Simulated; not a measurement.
Theory: DFT PBE, scalar-relativistic, plane waves, PAW. Settings: cutoff 420 eV, Γ-centred meshes spaced at most about 0.3 Å⁻¹, and about 0.25 Å⁻¹ or finer for metals (2π included), Gaussian smearing. No spin polarisation.

Each guess is relaxed in cell and atoms at zero pressure, on a coarse mesh first where it starts far from rest and then on a converged one. The steps can't lower the symmetry of the start, but it can rise. Energies are static (0 K, no zero-point motion).

Two unrelaxed guesses for Ti₂WC₃:

Guess 1.

```
Ti W C
1.0
     3.21619    0.00000    0.00000
    -1.60809    2.78530    0.00000
     0.00000    0.00000    9.41071
Ti W C
2 1 3
Direct
  0.00000 0.00000 0.83333
  0.00000 0.00000 0.16667
  0.00000 0.00000 0.50000
  0.66667 0.33333 0.00000
  0.66667 0.33333 0.33333
  0.66667 0.33333 0.66667
```

Guess 2.

```
Ti W C
1.0
     3.41253    0.00000    0.00000
    -1.70627    2.95534    0.00000
     0.00000    0.00000    8.35896
Ti W C
2 1 3
Cartesian
  0.0000 1.9702 5.5727
  1.7063 0.9851 2.7863
  0.0000 0.0000 0.0000
  1.7063 0.9851 6.9658
  0.0000 0.0000 4.1795
  0.0000 1.9702 1.3932
```

**Question.** Do they relax into the same structure? If not, which is lower?

**Answer.** No. Guess 2 ends lower, by 0.43 eV/atom. Guess 1: P-6m2 at 14.1 Å³/atom → P-6m2 at 10.7 Å³/atom; Guess 2: P-3m1 at 14.1 Å³/atom → P-3m1 at 10.2 Å³/atom. Counting C atoms around Ti and W (those within 1.25 times the shortest such distance or 1.15 times the sum of covalent radii), the end of guess 1 and the end of guess 2 both have Ti 6, W 6. End of guess 1. Conventional cell: a = 2.986 Å, c = 8.303 Å. Ti has 6 C at 2.19–2.25 Å, 1 Ti at 2.71 Å and 1 W at 2.80 Å; W is surrounded by 6 C at 2.19 Å and 2 Ti at 2.80 Å; around C on a site of symmetry -6m2 lie 6 Ti at 2.19 Å; 1 more site not described. End of guess 2. Conventional cell: a = 3.068 Å, c = 7.537 Å. Ti has 6 C at 2.17 Å, 9 Ti at 3.07 Å and 3 W at 3.08 Å; W is surrounded by 6 C at 2.18 Å, 6 W at 3.07 Å and 6 Ti at 3.08 Å; around C on a site of symmetry 3m lie 3 Ti at 2.17 Å and 3 W at 2.18 Å; 1 more site not described.

Cells without such a test can be saddle points. Shaken at random and relaxed again, the end of guess 2 came back. Spin–orbit coupling, which can matter for W, is left out.
